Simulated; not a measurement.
All numbers below come from DFT PBE, scalar-relativistic, plane waves, PAW. All cells share a 420 eV cutoff and Γ-centred k meshes spaced about 0.3 Å⁻¹ or finer (0.25 for metals, 2π included). No spin polarisation.

A search over trial structures of Nb2SnB2O gave this relaxed cell.

```
CELL_PARAMETERS angstrom
-2.19135 2.19135 4.88433
2.19135 -2.19135 4.88433
2.19135 2.19135 -4.88433
ATOMIC_POSITIONS crystal
Nb 0.70137 0.70137 0.00000
Nb 0.29863 0.29863 0.00000
Sn 0.00000 0.00000 0.00000
B 0.75000 0.25000 0.50000
B 0.25000 0.75000 0.50000
O 0.50000 0.50000 0.00000
```

Wave vectors count in units of this cell's reciprocal vectors.

Task: Is it a true minimum?

Result: No. The phonons on a 2×2×2 q mesh of the computed 6-atom cell go imaginary, to 90i cm⁻¹ at q = (0.00, 0.00, -0.50). (Phonon run: 10×10×10 k mesh, Gaussian smearing of 0.10 eV.) With atoms moved at random and symmetry off, it falls by 32 meV/atom into Cmcm (No. 63). Conventional cell: a = 9.667 Å, b = 6.166 Å, c = 6.039 Å. Nb has 1 O at 1.94 Å, 4 B at 2.28–2.29 Å and 1 Sn at 2.96 Å; Sn has 4 B at 2.66 Å, 1 O at 2.93 Å and 2 Nb at 2.96 Å; around B lie 4 Nb at 2.28–2.29 Å and 2 Sn at 2.66 Å; O has 2 Nb at 1.94 Å and 1 Sn at 2.93 Å.

```cif
data_structure
_symmetry_space_group_name_H-M 'Cmcm'
_symmetry_Int_Tables_number 63
_cell_length_a 9.6666
_cell_length_b 6.1656
_cell_length_c 6.0389
_cell_angle_alpha 90.000
_cell_angle_beta 90.000
_cell_angle_gamma 90.000
_cell_volume 359.92
loop_
_atom_site_label
_atom_site_type_symbol
_atom_site_symmetry_multiplicity
_atom_site_Wyckoff_symbol
_atom_site_fract_x
_atom_site_fract_y
_atom_site_fract_z
_atom_site_occupancy
Nb1 Nb 8 g 0.30476 0.22011 0.75000 1
Sn1 Sn 4 c 0.50000 0.67344 0.75000 1
B1 B 8 e 0.80214 0.00000 0.50000 1
O1 O 4 c 0.50000 0.14816 0.75000 1
```

Phonons of metals hang on the k mesh and the smearing.

Wall-clock times, where recorded: PBE cell relaxation (2 runs, 6 to 12 atoms), 1.7 to 5.1 min each on one thread; PBE phonon run, 19 min on 3 threads. They ran on Arm Neoverse V1. Launch command of the longest: `dft run input.yaml --threads 3 --pin off --max-ram 7680MiB --backend cpu --events-out ev --progress --plain --runs-dir out`. This isn't a like-for-like benchmark. The hosts were shared, and the program was a development build.
